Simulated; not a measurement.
**Relaxation: InTeCl**

Run with:

```bash
dft run input.yaml --threads 2 --pin off --max-ram 3584MiB --backend cpu --events-out ev --progress --plain --runs-dir out
```

Input:

```yaml
crystal:
  lattice:
    - [4.345832, 0.0, 0.0]
    - [0.0, 4.345832, 0.0]
    - [0.0, 0.0, 7.660989]
  atoms:
    - { symbol: In, position: [0.0, 0.5, 0.205] }
    - { symbol: In, position: [0.5, 0.0, 0.795] }
    - { symbol: Cl, position: [0.0, 0.5, 0.65] }
    - { symbol: Cl, position: [0.5, 0.0, 0.35] }
    - { symbol: Te, position: [0.5, 0.5, 0.0] }
    - { symbol: Te, position: [0.0, 0.0, 0.0] }
  symmetry: { tolerance: 0.0003 }
kpoints:
  mp_grid: { grid: [6, 6, 4], shift: [0, 0, 0] }
magnetization:
  spin_polarized: false
scf:
  occupations: { method: gaussian, width: 0.0123 }
  lower_state_search: "off"
hamiltonian:
  pseudopotentials: { kind: paw }
  xc: pbe
basis:
  ecutwfc: 420
  fft_grid_basis: typed
relax:
  max_steps: 40
  cell: { p_target: 0.0 }
output:
  forces: true
  stress: true
  eigenvalues: true
  bader: true
  populations: true
  elf: true
  write_potential: true
  volumetric_format: npy
  dos:
    e_range: [-12, 8]
    de: 0.05
    projected: { site_lists: { Cl: [Cl], In: [In], Te: [Te] } }
checkpoint:
  read: saved_state
```

Origin of the cell: a known structure type with other elements, at an estimated volume, so it need not be a known compound.

The saved state is a converged single point of the same cell.

Output (shortened):

```
Pseudopotentials: kind: paw
Pseudopotential: In, paw, valence charge 13, recommended cutoff 420 eV (normal), In.paw
Pseudopotential: Cl, paw, valence charge 7, recommended cutoff 420 eV (normal), Cl.paw
Pseudopotential: Te, paw, valence charge 16, recommended cutoff 420 eV (normal), Te.paw
Functional definition: PBE
  exchange = pbe_x(kappa = kappa, mu = beta*pi^2/3)
  correlation = pbe_c(beta = beta)
Crystal: 6 atoms, lattice volume = 144.687 Å³
Basis set: ecut = 420 eV, 2841 PW (Γ), exchange–correlation on 60×60×108 points (8 copies of the dense FFT grid, shifted against one another)
Bands: 44, of which v1, the nominal top of the filled ones, is band 36 counted from 1 (35 counted from 0)
Symmetry: 16 space group operations
[… 9 lines left out …]
Initial density: read from a saved state, or passed on in memory by an earlier SCF of this step, an earlier step, the calling program or the single point that the run made first
Functional: x = pbe(κ = 0.804, μ = 0.219515), c = pbe(β = 0.066725)
SCF iter   1: F=—  HF=-27312.033417 eV  Δρ=3.06e-3  dr2=7.76e-2
SCF iter   2: F=—  HF=-27312.021758 eV  Δρ=1.91e-3  dr2=5.92e-3
SCF iter   3: F=—  HF=-27312.021670 eV  Δρ=1.31e-3  dr2=1.15e-2  defer=1
SCF iter   4: F=—  HF=-27312.020626 eV  Δρ=6.06e-4  dr2=2.43e-3  defer=1
SCF iter   5: F=—  HF=-27312.020466 eV  Δρ=1.88e-4  dr2=1.76e-4  defer=5
SCF iter   6: F=—  HF=-27312.020463 eV  Δρ=1.53e-4  dr2=1.52e-4  defer=5
SCF iter   7: F=—  HF=-27312.020446 eV  Δρ=4.87e-5  dr2=9.14e-6  defer=5
SCF iter   8: F=—  HF=-27312.020404 eV  Δρ=1.81e-5  dr2=2.31e-6  defer=5
SCF iter   9: F=—  HF=-27312.020404 eV  Δρ=9.97e-6  dr2=4.54e-7  defer=5
SCF iter  10: F=-27312.020403 eV  HF=-27312.020403 eV  Δρ=4.09e-6  dr2=8.30e-8
relax step   1: F+E_penalty+E_count = -27312.020403 eV  Δ(F+E_penalty+E_count) = +0.000e0 eV  max|allowed force component| = 5.773e0 eV/Å  Δτ_max = 0.0000 Å  P = +22.801 GPa  Ω = 144.687 Å³ […]
relax step   2: F+E_penalty+E_count = -27314.865419 eV  Δ(F+E_penalty+E_count) = -2.845e0 eV  max|allowed force component| = 3.205e0 eV/Å  Δτ_max = 0.1937 Å  P = +9.998 GPa  Ω = 155.867 Å³  e […]
relax step   3: F+E_penalty+E_count = -27316.256349 eV  Δ(F+E_penalty+E_count) = -1.391e0 eV  max|allowed force component| = 1.960e0 eV/Å  Δτ_max = 0.1944 Å  P = +4.085 GPa  Ω = 162.462 Å³  e […]
relax step   4: F+E_penalty+E_count = -27317.013510 eV  Δ(F+E_penalty+E_count) = -7.572e-1 eV  max|allowed force component| = 8.878e-1 eV/Å  Δτ_max = 0.1949 Å  P = +1.732 GPa  Ω = 164.904 Å³ […]
relax step   5: F+E_penalty+E_count = -27317.187721 eV  Δ(F+E_penalty+E_count) = -1.742e-1 eV  max|allowed force component| = 5.890e-1 eV/Å  Δτ_max = 0.1776 Å  P = +1.782 GPa  Ω = 168.152 Å³ […]
relax step   6: F+E_penalty+E_count = -27317.307230 eV  Δ(F+E_penalty+E_count) = -1.195e-1 eV  max|allowed force component| = 6.157e-2 eV/Å  Δτ_max = 0.0675 Å  P = -0.644 GPa  Ω = 176.234 Å³ […]
relax step   7: F+E_penalty+E_count = -27317.318542 eV  Δ(F+E_penalty+E_count) = -1.131e-2 eV  max|allowed force component| = 3.459e-2 eV/Å  Δτ_max = 0.0347 Å  P = -0.488 GPa  Ω = 175.442 Å³ […]
relax step   8: F+E_penalty+E_count = -27317.339338 eV  Δ(F+E_penalty+E_count) = -2.080e-2 eV  max|allowed force component| = 2.247e-2 eV/Å  Δτ_max = 0.0174 Å  P = +0.109 GPa  Ω = 173.899 Å³ […]
relax step   9: F+E_penalty+E_count = -27317.358330 eV  Δ(F+E_penalty+E_count) = -1.899e-2 eV  max|allowed force component| = 3.572e-2 eV/Å  Δτ_max = 0.0551 Å  P = +0.947 GPa  Ω = 173.395 Å³ […]
relax step  10: F+E_penalty+E_count = -27317.268903 eV  Δ(F+E_penalty+E_count) = +8.943e-2 eV  max|allowed force component| = 1.367e-1 eV/Å  Δτ_max = 0.0468 Å  P = -2.366 GPa  Ω = 190.212 Å³ […]
relax step  11: F+E_penalty+E_count = -27317.363454 eV  Δ(F+E_penalty+E_count) = -5.124e-3 eV  max|allowed force component| = 9.261e-2 eV/Å  Δτ_max = 0.0280 Å  P = -0.203 GPa  Ω = 177.612 Å³ […]
relax step  12: F+E_penalty+E_count = -27317.375335 eV  Δ(F+E_penalty+E_count) = -1.188e-2 eV  max|allowed force component| = 2.104e-2 eV/Å  Δτ_max = 0.0344 Å  P = -0.323 GPa  Ω = 178.971 Å³ […]
relax step  13: F+E_penalty+E_count = -27317.377152 eV  Δ(F+E_penalty+E_count) = -1.817e-3 eV  max|allowed force component| = 1.524e-2 eV/Å  Δτ_max = 0.0035 Å  P = -0.012 GPa  Ω = 177.619 Å³ […]
relax step  14: F+E_penalty+E_count = -27317.377302 eV  Δ(F+E_penalty+E_count) = -1.495e-4 eV  max|allowed force component| = 5.561e-3 eV/Å  Δτ_max = 0.0046 Å  P = -0.005 GPa  Ω = 177.454 Å³ […]
relax step  15: F+E_penalty+E_count = -27317.437713 eV  Δ(F+E_penalty+E_count) = -6.041e-2 eV  max|allowed force component| = 8.650e-3 eV/Å  Δτ_max = 0.0000 Å  P = +0.580 GPa  Ω = 177.454 Å³  stress off target by 1.54e0 GPa […]
relax step  16: F+E_penalty+E_count = -27317.479801 eV  Δ(F+E_penalty+E_count) = -4.209e-2 eV  max|allowed force component| = 1.830e-2 eV/Å  Δτ_max = 0.0249 Å  P = +0.520 GPa  Ω = 181.158 Å³ […]
relax step  17: F+E_penalty+E_count = -27317.525541 eV  Δ(F+E_penalty+E_count) = -4.574e-2 eV  max|allowed force component| = 4.507e-2 eV/Å  Δτ_max = 0.0527 Å  P = +0.303 GPa  Ω = 187.892 Å³ […]
relax step  18: F+E_penalty+E_count = -27317.547432 eV  Δ(F+E_penalty+E_count) = -2.189e-2 eV  max|allowed force component| = 6.291e-2 eV/Å  Δτ_max = 0.0665 Å  P = +0.125 GPa  Ω = 194.722 Å³ […]
relax step  19: F+E_penalty+E_count = -27317.551255 eV  Δ(F+E_penalty+E_count) = -3.823e-3 eV  max|allowed force component| = 1.991e-2 eV/Å  Δτ_max = 0.0222 Å  P = +0.023 GPa  Ω = 195.561 Å³ […]
relax step  20: F+E_penalty+E_count = -27317.551871 eV  Δ(F+E_penalty+E_count) = -6.155e-4 eV  max|allowed force component| = 5.306e-4 eV/Å  Δτ_max = 0.0141 Å  P = -0.008 GPa  Ω = 196.134 Å³ […]
relax step  21: F+E_penalty+E_count = -27317.555442 eV  Δ(F+E_penalty+E_count) = -3.571e-3 eV  max|allowed force component| = 1.005e-3 eV/Å  Δτ_max = 0.0000 Å  P = +0.013 GPa  Ω = 196.134 Å³  stress off target by 6.82e-2 GPa […]
relax step  22: F+E_penalty+E_count = -27317.555564 eV  Δ(F+E_penalty+E_count) = -1.219e-4 eV  max|allowed force component| = 4.176e-4 eV/Å  Δτ_max = 0.0041 Å  P = +0.010 GPa  Ω = 196.723 Å³ […]
relax step  23: F+E_penalty+E_count = -27317.555640 eV  Δ(F+E_penalty+E_count) = -7.591e-5 eV  max|allowed force component| = 4.236e-4 eV/Å  Δτ_max = 0.0000 Å  P = +0.010 GPa  Ω = 196.723 Å³  stress off target by 1.64e-2 GPa […]
SCF 23 converged in 6 iterations: F = -27317.555640 eV  dr2 = 1.53e-11
basis re-selected at this cell: Δ(F+E_penalty+E_count) = -7.591e-5 eV, ΔP = -0.000 GPa vs the last step (what re-selecting the basis moved, of the pressure what is left beyond the Pulay corre […]
SCF converged after 6 iterations
Free energy (F): -27317.555640 eV
Harris-Foulkes:  -27317.555640 eV  (|F-HF|=8.37e-11)
Internal energy: -27317.555011 eV  (E = F + TS)
E sigma→0 (E₀):  -27317.555325 eV
Entropy (-TS):   -0.000629 eV (-0.105 meV/atom)
Fermi energy:    5.468750 eV
--- Per-component energies (eV) ---
  E_band       = -777.585148
  E_kinetic    = 1156.897419
  E_local      = -6267.713092  (includes V_loc(G=0)·N_el)
  E_nonlocal   = 168.015491
  E_hartree    = 3077.376750
  E_xc         = -893.224415
  E_vxc        = -649.043052  (∫ρ·V_xc dr)
  E_paw        = -18940.717158  (= ΣΔE_a)
  E_vpaw       = -1340.495123  (= ΣTr[D̂ρ^β])
  E_aug_tail   = -0.000137  (compensation charges beyond the density's cutoff)
  E_ewald      = -5618.189867
  E_smearing   = -0.000629  (= −TS)
  Σ components = -27317.555640   (vs F -27317.555640, Δ=0.00e0)
--- Forces (eV/Å), atoms counted from 1 ---
  atom   1  In     0.000000     0.000000    -0.000424
  atom   2  In    -0.000000     0.000000     0.000424
  atom   3  Cl    -0.000000     0.000000    -0.000407
  atom   4  Cl     0.000000     0.000000     0.000407
  atom   5  Te     0.000000     0.000000     0.000000
  atom   6  Te    -0.000000     0.000000    -0.000000
  max |Σ_I F_I| component: 1.63e-19 eV/Å
--- Stress (GPa, compression-positive) ---
        0.006672      -0.000000      -0.000000
       -0.000000       0.006672      -0.000000
       -0.000000      -0.000000       0.016414
  P = ⅓ Tr σ = 0.0099 GPa (0.099 kbar)
--- Relaxed structure (20 steps of the walk, 19 accepted, 3 SCFs on fresh bases) ---
  F+E_penalty+E_count = -27317.555640 eV   max|allowed force component| = 4.236e-4 eV/Å   (the final SCF, on the basis selected at the relaxed cell)
  cell:  # Å, volume = 196.7225 Å³
    - [4.336158, 0.0, 0.0]
    - [0.0, 4.336158, 0.0]
    - [0.0, 0.0, 10.462701]
  atoms:
    - { symbol: In, position: [0.0, 0.5, 0.332879] }
    - { symbol: In, position: [0.5, 0.0, 0.667121] }
    - { symbol: Cl, position: [0.0, 0.5, 0.618179] }
    - { symbol: Cl, position: [0.5, 0.0, 0.381821] }
    - { symbol: Te, position: [0.5, 0.5, 3.019e-19] }
    - { symbol: Te, position: [0.0, 0.0, 3.019e-19] }
--- Löwdin populations: 6 sites ---
  site symbol       q [e]
     0     In     12.7499
     1     In     12.7499
     2     Cl      7.2760
     3     Cl      7.2760
     4     Te     15.9028
     5     Te     15.9028
  spilling = 0.001980 (of n_electrons = 72.000000)
--- Bader charges: 6 sites ---
  site symbol  charge [e]  shift [e]
     0     In      0.7674     0.0000
     1     In      0.7674     0.0000
     2     Cl     -0.7169     0.0000
     3     Cl     -0.7169     0.0000
     4     Te     -0.0505     0.0000
     5     Te     -0.0505     0.0000
  estimated error of the sums over rays = 1.7e-4 e
```

Before:

Space group P4/nmm (No. 129); the run's cell has a = 4.346 Å, b = 4.346 Å, c = 7.661 Å, α = 90.00°, β = 90.00°, γ = 90.00°. Shortest distances: In–Te 2.68 Å, Te–Te 3.07 Å, Cl–In 3.27 Å, Cl–Te 3.45 Å.

The relaxed structure.

Space group P4/nmm (No. 129); the run's cell has a = 4.336 Å, b = 4.336 Å, c = 10.463 Å, α = 90.00°, β = 90.00°, γ = 90.00°. Shortest distances: Cl–In 2.99 Å, Te–Te 3.07 Å.

```
Free energy lowered by  : 922.5 meV/atom
Volume change           : 35.96 %
Final pressure          : 0.01 GPa
Relaxation steps listed : 23
```

Caveats: no dispersion correction, so spacings can come out too large where layers or molecules are weakly bound; no spin, though holes on the anions or broken bonds may carry moments; no spin-orbit coupling, though heavy elements are present; the given cell is far from equilibrium, with atoms too close or a volume far off; the relaxation held the start's symmetry, so the end may be a saddle point.

It ran for 3.8 min on 2 threads of Arm Neoverse V1, on a shared host, peak memory 0.58 GiB, from a saved density.
